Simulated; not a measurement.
**CmAs (antiNiAs): how the settings move a single-point run**

Aim: see which settings change the result for CmAs (antiNiAs), by how much, and at what cost.

Program: an electronic-structure code. Level of theory: reference: DFT LDA, scalar-relativistic, plane waves, PAW. These are calculated values, not measurements.

3 further runs of the same task are left out: 1 that didn't finish, 2 set aside as unsound or not needed.

### 1 Starting point

Symmetry: P6_3/mmc, No. 194, hexagonal system. The conventional cell has a = 4.039 Å, b = 4.039 Å, c = 6.874 Å, α = 90.00°, β = 90.00°, γ = 120.00°. Cm (site symmetry -6m2) is surrounded by 6 As at 2.90 Å. As (site symmetry -3m) is surrounded by 6 Cm at 2.90 Å.

As a file:

```cif
data_structure
_symmetry_space_group_name_H-M 'P6_3/mmc'
_symmetry_Int_Tables_number 194
_cell_length_a 4.0389
_cell_length_b 4.0389
_cell_length_c 6.8738
_cell_angle_alpha 90.000
_cell_angle_beta 90.000
_cell_angle_gamma 120.000
_cell_volume 97.11
loop_
_atom_site_label
_atom_site_type_symbol
_atom_site_symmetry_multiplicity
_atom_site_Wyckoff_symbol
_atom_site_fract_x
_atom_site_fract_y
_atom_site_fract_z
_atom_site_occupancy
Cm1 Cm 2 c 0.33333 0.66667 0.25000 1
As1 As 2 a 0.00000 0.00000 0.00000 1
```

### 2 Baseline

Contents of input.yaml:

```yaml
crystal:
  lattice:
    - [4.0389000515, 0.0, 0.0]
    - [-2.0194500257, 3.4977900479, 0.0]
    - [0.0, 0.0, 6.8738343228]
  atoms:
    - { symbol: Cm, position: [0.3333333333, 0.6666666667, 0.25], spin: 7.27 }
    - { symbol: Cm, position: [0.6666666667, 0.3333333333, 0.75], spin: 7.27 }
    - { symbol: As, position: [0.0, 0.0, 0.0] }
    - { symbol: As, position: [0.0, 0.0, 0.5] }
basis:
  ecutwfc: 420
  ecutrho_ratio: 4
kpoints:
  mp_grid: { grid: [10, 10, 6] }
  band_path:
    path:
      - [[0.0, 0.0, 0.0], [0.5, 0.0, 0.0], [0.33333333, 0.33333333, 0.0], [0.0, 0.0, 0.0], [0.0, 0.0, 0.5], [0.5, 0.0, 0.5], [0.33333333, 0.33333333, 0.5], [0.0, 0.0, 0.5]]
      - [[0.5, 0.0, 0.5], [0.5, 0.0, 0.0]]
      - [[0.33333333, 0.33333333, 0.5], [0.33333333, 0.33333333, 0.0]]
    npoints: 14
hamiltonian:
  xc: lda
scf:
  occupations: { method: gaussian, width: 0.05 }
  lower_state_search: "off"
  n_extra_bands: 29
output:
  forces: true
  stress: true
  eigenvalues: true
  populations: true
  hubbard: { sites: [{ species: Cm, l: f }] }
  dos: { projected: true, de: 0.02, nscf_kmesh: { grid: [15, 15, 9] } }
  bader: false
  write_density: true
  write_potential: true
  elf: true
  volumetric_format: npy
magnetization:
  spin_polarized: true
checkpoint:
  read: start.run
  write: ck
  compress: false
  write_wavefunctions: false
  write_every: 100000
```

Started as:

```console
> dft run input.yaml --threads 4 --pin off --max-ram 4096MiB --backend cpu --events-out ev --progress --plain --runs-dir out
```

From the output:

```text
[...]
Basis set: ecut = 420 eV, 1907 PW (Γ)
[...]
Magnetic group: BNS 194.263 (UNI 1493), of the structure as read, at distance tolerance 4.6e-5 Å
k-points: 56 of 600
[...]
SCF iter   1: F=—  HF=-41115.462576 eV  |F-HF|=—  |Δ(HF+E_count)|=         —  Δρ=2.96e-7 (↑2.08e-7 ↓2.96e-7)  dr2=1.64e-10  dr2_m=1.34e-11  M=13.910 μB ∫|m|=14.196 μB  β_m=0.30  ethr=3.38e-8  ⟨swp⟩=3.4  Hψ=46858  notcnv=0
[...]
preconditioner: auto → Kerker (q_TF=auto, 2.558 Å⁻¹)  [metal: Δε(μ)=0.003 eV  Ē_g=14.917 eV  σ=0.050 eV  W_gap=0.04  n_scr=22 (ndim 8)  ℏωp=24.4 eV  f_vac=0.000  D(μ)=0.88/eV (n_scr^D=2)]
[...]
SCF iter   2: F=-41115.462576 eV  HF=-41115.462576 eV  |F-HF|=3.64e-11  |Δ(HF+E_count)|=   6.08e-8  Δρ=1.09e-7 (↑9.06e-8 ↓1.09e-7)  dr2=4.09e-11  dr2_m=1.81e-12  M=13.910 μB ∫|m|=14.196 μB  ethr=1.00e-12  ⟨swp⟩=10.0  Hψ=34222  notcnv=0
[...]
SCF converged after 2 iterations
Magnetization: 13.9098 μB (39.9549 up, 26.0451 down)
[...]
Free energy (F): -41115.462576 eV
[...]
E sigma→0 (E₀):  -41115.462029 eV
[...]
Fermi energy:    13.886175 eV
[...]
  P = ⅓ Tr σ = -1.4129 GPa (-14.129 kbar)
[...]
```

It took 57 s on 4 threads of Arm Neoverse N1, shared host; peak memory 1.1 GiB.

### 3 Variant: hubbard.sites [{species: Cm, l: f, u_eff: 4.0}], hubbard.double_counting fll, lower_state_search left out

Contents of input.yaml:

```yaml
crystal:
  lattice:
    - [4.038900051474, -2.886753128677e-11, 0.0]
    - [-2.019450025712, 3.497790047937, 0.0]
    - [0.0, 0.0, 6.8738343228]
  atoms:
    - { symbol: Cm, position: [0.3333333333333, 0.6666666666667, 0.25], spin: 7.0 }
    - { symbol: Cm, position: [0.6666666666667, 0.3333333333333, 0.75], spin: 7.0 }
    - { symbol: As, position: [0.0, 0.0, 0.0] }
    - { symbol: As, position: [0.0, 0.0, 0.5] }
basis:
  ecutwfc: 420
  ecutrho_ratio: 4
kpoints:
  mp_grid: { grid: [10, 10, 6] }
hamiltonian:
  xc: lda
  hubbard: { sites: [{ species: Cm, l: f, u_eff: 4.0 }], double_counting: fll }
scf:
  occupations: { method: gaussian, width: 0.05 }
output:
  forces: true
  stress: true
magnetization:
  spin_polarized: true
```

Started as:

```console
> dft run input.yaml --threads 4 --pin off --max-ram 4096MiB --backend cpu --events-out ev --progress --plain --runs-dir out
```

Log (excerpt; [...] marks lines left out):

```text
Warning: RAYON_NUM_THREADS=4 ignored (pool sized by the plan → 4); use --threads N
Cm: projections on atomic orbitals take those of the free atom [Xe 4f14 5d10] 5f7 6s2 6p6 6d1 7s2, of charge +0.00 (hamiltonian.pseudopotentials.projection_atoms); the dataset's partial waves leave at most 1.5e-4 of an orbital's norm unspanned inside its sphere
As: projections on atomic orbitals take those of the free atom [Ar] 3d10 4s2 4p3, of charge +0.00 (hamiltonian.pseudopotentials.projection_atoms); the dataset's partial waves leave at most 1.7e-6 of an orbital's norm unspanned inside its sphere
[...]
Pseudopotentials: kind: paw
Pseudopotential: Cm, paw, valence charge 18, recommended cutoff 420 eV (normal), Cm.paw
Pseudopotential: As, paw, valence charge 15, recommended cutoff 420 eV (normal), As.paw
Functional definition: SPW92
[...]
Crystal: 4 atoms, lattice volume = 97.108 Å³
Basis set: ecut = 420 eV, 1907 PW (Γ)
Bands: 48, of which v1, the nominal top of the filled ones, is band 33 counted from 1 (32 counted from 0)
Symmetry: 24 space group operations
Space group: P63/mmc (ITA 194), of the structure as read, at distance tolerance 4.6e-5 Å
Magnetic group: BNS 194.263 (UNI 1493), of the structure as read, at distance tolerance 4.6e-5 Å
k-points: 56 of 600
[...]
Starting moments: Σ|m| = 14 μB on 2 of 4 sites
[...]
SCF iter   1: F=—  HF=-41115.467485 eV  |F-HF|=—  |Δ(HF+E_count)|=         —  Δρ=2.68e-2 (↑2.68e-2 ↓1.88e-2)  dr2=2.20e0  dr2_m=8.61e-2  M=14.039 μB ∫|m|=14.354 μB  β_m=0.30  ethr=3.10e-3  ⟨swp⟩=5.9  Hψ=18719  notcnv=0  defer=25
[...]
spin=Collinear: Kerker preconditioning applied to the charge; magnetization (m = ρ↑ − ρ↓) channel mixes plain (no charge-response kernel on spin).
[...]
SCF iter  10: F=-41114.667075 eV  HF=-41114.667075 eV  |F-HF|=4.78e-8  |Δ(HF+E_count)|=   2.24e-7  Δρ=8.56e-6 (↑8.56e-6 ↓3.58e-6)  dr2=8.71e-8  dr2_m=8.97e-9  M=14.027 μB ∫|m|=14.492 μB  ethr=1.52e-10  ⟨swp⟩=2.0  Hψ=18587  notcnv=0
[...]
SCF converged after 10 iterations
Magnetization: 14.0268 μB (40.0134 up, 25.9866 down)
Absolute magnetization: 14.4843 μB (∫|ρ↑−ρ↓|, with the PAW one-centre terms)
Spin contamination: 0.1068 ħ² per cell (⟨S²⟩ above its minimum at these occupations)
Per-site moments (μB) at R_I (Å): [(6.776255441631349, 1.1948745246804469), (6.776255441631349, 1.1948745246804469), (-0.10849836772609166, 1.1948745246804469), (-0.10849836772609091, 1.1948745246804469)]
Free energy (F): -41114.667075 eV
[...]
E sigma→0 (E₀):  -41114.666327 eV
Entropy (-TS):   -0.001496 eV (-0.374 meV/atom)
Fermi energy:    13.973727 eV
[...]
--- Forces (eV/Å), atoms counted from 1 ---
  atom   1  Cm    -0.00000000     0.00000000     0.00000000
  atom   2  Cm     0.00000000    -0.00000000    -0.00000000
  atom   3  As    -0.00000000     0.00000000     0.00000000
  atom   4  As     0.00000000    -0.00000000     0.00000000
[...]
--- Stress (GPa, compression-positive) ---
        0.619498       0.000000      -0.000000
        0.000000       0.619498       0.000000
       -0.000000       0.000000       0.538874
  P = ⅓ Tr σ = 0.5926 GPa (5.926 kbar)
Occupation matrices written to <dir>
```

Caution: an open 5f shell can settle in several states, and this one may not be the lowest; without spin-orbit coupling the 5f moments are spin alone, and levels and order of states can change in kind.

Run time: 18 s. Hardware: 4 threads of Arm Neoverse N1, shared host; peak memory 0.86 GiB.

Changing the Hubbard U and search for lower states moves the energy by +198.9 meV/atom, and the pressure goes from -1.4 to 0.6 GPa and the absolute moment goes from 14.19 to 14.48 μB. The U term adds an energy of its own, so the shift says nothing about which run is better.

### 4 Changing settings: preconditioner ldos, lower_state_search left out

Contents of input.yaml:

```yaml
crystal:
  lattice:
    - [4.038900051474, -2.886753128677e-11, 0.0]
    - [-2.019450025712, 3.497790047937, 0.0]
    - [0.0, 0.0, 6.8738343228]
  atoms:
    - { symbol: Cm, position: [0.3333333333333, 0.6666666666667, 0.25], spin: 7.0 }
    - { symbol: Cm, position: [0.6666666666667, 0.3333333333333, 0.75], spin: 7.0 }
    - { symbol: As, position: [0.0, 0.0, 0.0] }
    - { symbol: As, position: [0.0, 0.0, 0.5] }
basis:
  ecutwfc: 420
  ecutrho_ratio: 4
kpoints:
  mp_grid: { grid: [10, 10, 6] }
hamiltonian:
  xc: lda
scf:
  occupations: { method: gaussian, width: 0.05 }
  mixing: { preconditioner: ldos }
output:
  forces: true
  stress: true
magnetization:
  spin_polarized: true
```

Started as:

```console
> dft run input.yaml --threads 4 --pin off --max-ram 4096MiB --backend cpu --events-out ev --progress --plain --runs-dir out
```

Log (excerpt; [...] marks lines left out):

```text
Warning: RAYON_NUM_THREADS=4 ignored (pool sized by the plan → 4); use --threads N
[...]
[... 4 set-up lines as earlier in the session ...]
[...]
Crystal: 4 atoms, lattice volume = 97.108 Å³
Basis set: ecut = 420 eV, 1907 PW (Γ)
Bands: 48, of which v1, the nominal top of the filled ones, is band 33 counted from 1 (32 counted from 0)
[... 2 set-up lines as earlier in the session ...]
Magnetic group: BNS 194.263 (UNI 1493), of the structure as read, at distance tolerance 4.6e-5 Å
k-points: 56 of 600
[...]
Starting moments: Σ|m| = 14 μB on 2 of 4 sites
[...]
SCF converged after 10 iterations
Magnetization: 13.9099 μB (39.9549 up, 26.0451 down)
Absolute magnetization: 14.1890 μB (∫|ρ↑−ρ↓|, with the PAW one-centre terms)
Spin contamination: 0.1002 ħ² per cell (⟨S²⟩ above its minimum at these occupations)
Per-site moments (μB) at R_I (Å): [(6.605781869935661, 1.1948745246804469), (6.60578186993566, 1.1948745246804469), (-0.06510751526887885, 1.1948745246804469), (-0.06510751526887902, 1.1948745246804469)]
Free energy (F): -41115.462576 eV
[...]
E sigma→0 (E₀):  -41115.462029 eV
Entropy (-TS):   -0.001095 eV (-0.274 meV/atom)
Fermi energy:    13.886172 eV
[...]
--- Forces (eV/Å), atoms counted from 1 ---
  atom   1  Cm    -0.00000000     0.00000000     0.00000000
  atom   2  Cm     0.00000000    -0.00000000    -0.00000000
  atom   3  As     0.00000000    -0.00000000     0.00000000
  atom   4  As    -0.00000000    -0.00000000    -0.00000000
[...]
--- Stress (GPa, compression-positive) ---
       -1.411742       0.000000      -0.000000
       -0.000000      -1.411742      -0.000000
       -0.000000       0.000000      -1.414631
  P = ⅓ Tr σ = -1.4127 GPa (-14.127 kbar)
```

Caution: an open 5f shell can settle in several states, and this one may not be the lowest; without spin-orbit coupling the 5f moments are spin alone, and levels and order of states can change in kind.

Run time: 16 s. Hardware: 4 threads of Arm Neoverse N1, shared host; peak memory 0.69 GiB.

The changed input (mixing and search for lower states) leaves the energy the same to the digits printed.

### 5 Changing settings: lower_state_search standard

Contents of input.yaml:

```yaml
crystal:
  lattice:
    - [4.038900051474, -2.886753128677e-11, 0.0]
    - [-2.019450025712, 3.497790047937, 0.0]
    - [0.0, 0.0, 6.8738343228]
  atoms:
    - { symbol: Cm, position: [0.3333333333333, 0.6666666666667, 0.25], spin: 7.0 }
    - { symbol: Cm, position: [0.6666666666667, 0.3333333333333, 0.75], spin: 7.0 }
    - { symbol: As, position: [0.0, 0.0, 0.0] }
    - { symbol: As, position: [0.0, 0.0, 0.5] }
basis:
  ecutwfc: 420
  ecutrho_ratio: 4
kpoints:
  mp_grid: { grid: [10, 10, 6] }
hamiltonian:
  xc: lda
scf:
  occupations: { method: gaussian, width: 0.05 }
  lower_state_search: standard
output:
  forces: true
  stress: true
  write_density: true
  write_potential: true
  elf: true
  volumetric_format: npy
magnetization:
  spin_polarized: true
```

Started as:

```console
> dft run input.yaml --threads 4 --pin off --max-ram 4096MiB --backend cpu --events-out ev --progress --plain --runs-dir out
```

Log (excerpt; [...] marks lines left out):

```text
Warning: RAYON_NUM_THREADS=4 ignored (pool sized by the plan → 4); use --threads N
[...]
[... 4 set-up lines as earlier in the session ...]
[...]
Crystal: 4 atoms, lattice volume = 97.108 Å³
Basis set: ecut = 420 eV, 1907 PW (Γ)
Bands: 48, of which v1, the nominal top of the filled ones, is band 33 counted from 1 (32 counted from 0)
[... 2 set-up lines as earlier in the session ...]
Magnetic group: BNS 194.263 (UNI 1493), of the structure as read, at distance tolerance 4.6e-5 Å
k-points: 56 of 600
[...]
Starting moments: Σ|m| = 14 μB on 2 of 4 sites
[...]
Absolute magnetization: 14.1889 μB (∫|ρ↑−ρ↓|, with the PAW one-centre terms)
Spin contamination: 0.1002 ħ² per cell (⟨S²⟩ above its minimum at these occupations)
Per-site moments (μB) at R_I (Å): [(6.605777994099017, 1.1948745246804469), (6.605777994099017, 1.1948745246804469), (-0.06509874924728508, 1.1948745246804469), (-0.06509874924728484, 1.1948745246804469)]
Free energy (F): -41115.462576 eV
[...]
E sigma→0 (E₀):  -41115.462029 eV
Entropy (-TS):   -0.001095 eV (-0.274 meV/atom)
Fermi energy:    13.886152 eV
[...]
--- Forces (eV/Å), atoms counted from 1 ---
  atom   1  Cm    -0.00000000     0.00000000     0.00000000
  atom   2  Cm     0.00000000     0.00000000    -0.00000000
  atom   3  As    -0.00000000    -0.00000000     0.00000000
  atom   4  As     0.00000000    -0.00000000     0.00000000
[...]
--- Stress (GPa, compression-positive) ---
       -1.411693       0.000000      -0.000000
        0.000000      -1.411693       0.000000
       -0.000000       0.000000      -1.414658
  P = ⅓ Tr σ = -1.4127 GPa (-14.127 kbar)
--- Band table (eV; the first three rows and the last of 112) ---
[...]
```

Caution: an open 5f shell can settle in several states, and this one may not be the lowest; without spin-orbit coupling the 5f moments are spin alone, and levels and order of states can change in kind.

It took 21 s on 4 threads of Arm Neoverse N1, shared host; peak memory 0.68 GiB.

The changed input (search for lower states) leaves the energy the same to the digits printed.

### 6 Comparison

```tsv
run	ending	energy change	pressure (GPa)	gap (eV)	abs. moment (μB)	force (eV/Å)	cycles	time
reference	converged	0	-1.4	0.00	14.19	0.00	-	57 s
1: hubbard.sites [{species: Cm, l: f, u_eff: 4.0}], hubbard.double_counting fll, lower_state_search left out	converged	+198.9 meV/atom (U changed: no physical gain or loss)	0.6	0.00	14.48	0.00	10	18 s
2: preconditioner ldos, lower_state_search left out	converged	0.0 meV/atom	-1.4	0.00	14.19	0.00	10	16 s
3: lower_state_search standard	converged	0.0 meV/atom	-1.4	0.00	14.19	0.00	11	21 s
```

Times don't compare one to one where runs were asked for different outputs or read a saved state (see the inputs); cycles may leave out searches for a lower state.

Residual by cycle in the longest SCF loop of each run; runs are numbered as in the table. The quantity is the density residual dr2, in eV.

```tsv
cycle	reference	run 1	run 2	run 3
1	1.6e-10	2.2	2.95	2.95
2	4.1e-11	1.05	0.733	1.38
3	-	0.101	0.0525	0.132
4	-	0.0116	7.6e-4	0.0167
5	-	0.00386	2.3e-4	0.00469
6	-	5.5e-4	1.0e-5	9.8e-4
7	-	8.2e-5	2.9e-6	3.2e-4
8	-	4.5e-6	1.4e-8	8.4e-6
9	-	7.6e-7	5.0e-8	8.5e-6
10	-	8.7e-8	7.5e-9	9.9e-7
11	-	-	-	7.6e-8
```

Of the converged runs whose energies compare with the reference's, none moves it noticeably. A changed U is a change of model: its shifts are not errors of convergence.
